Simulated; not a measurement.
**A Se vacancy in rocksalt PbSe, 63 atoms, charge +2**

All numbers come from an electronic-structure code (PAW, plane waves, no spin–orbit coupling) at the single k point (¼, ¼, ¼) without its symmetry partners. The atoms were relaxed with PBEsol in a fixed cell; other functionals are single points on those atoms unless said otherwise. The valence top and gap of the host come from the perfect supercell at Γ, which can miss a band edge that doesn't fold there, PBEsol gap 0.11 eV, r²SCAN gap 0.52 eV. The charge correction uses an assumed dielectric constant of 210.

Cell: a = 12.200 Å, b = 12.200 Å, c = 12.200 Å, α = 90.00°, β = 90.00°, γ = 90.00°.

Nearest atoms after relaxation, from the placed atom (for vacancies from the middle of the vacant sites): Pb at 3.23 Å, Pb at 3.23 Å, Pb at 3.23 Å, Pb at 3.24 Å, Pb at 3.24 Å, Pb at 3.24 Å.

Chemical potentials μ are those of reference phases of the elements at zero temperature by the same functional (the usual solids, diamond for C, grey Sn, and the molecules H2, N2, O2, F2, Cl2, Br2 and S8).

```tsv
functional	E(defect) − E(host) − Σ nμ + q·E_VBM (eV)	monopole (eV)	alignment (eV)	formation energy at E_F = VBM (eV)	moment (μB)	wall time, shared host
PBEsol	2.34	0.03	-0.49	1.88	0.0	19 s on NVIDIA GB300 (relaxation)
```

(1) Estimate the formation energy and moment that r²SCAN gives on these atoms.

(2) How does the monopole term follow by hand for this cubic cell?

r²SCAN one-electron levels near the gap (the ten most localised at most), from the host's valence top, not corrected for the charge's images:

```
level (eV)  spin  filling  atoms sharing it  element of the atom with most weight
      0.42    up     0.00              14.2                                    Pb
      0.42  down     0.00              14.2                                    Pb
```

All elements are taken at their own reference at once; growth conditions shift these energies, within the limits that competing phases set.

One k point and a cell of this size can leave errors of several tenths of an eV in such numbers.

Answers

(1) 2.02 eV at E_F = VBM (2.48 eV before the monopole term 0.03 eV and the alignment -0.49 eV), moment 0.0 μB.

(2) q²·α·e²/(4πε₀)/(2εL) with the Madelung constant α = 2.837 and e²/4πε₀ = 14.40 eV·Å: 4 × 2.837 × 14.40 / (2 × 210 × 12.200) = 0.03 eV.
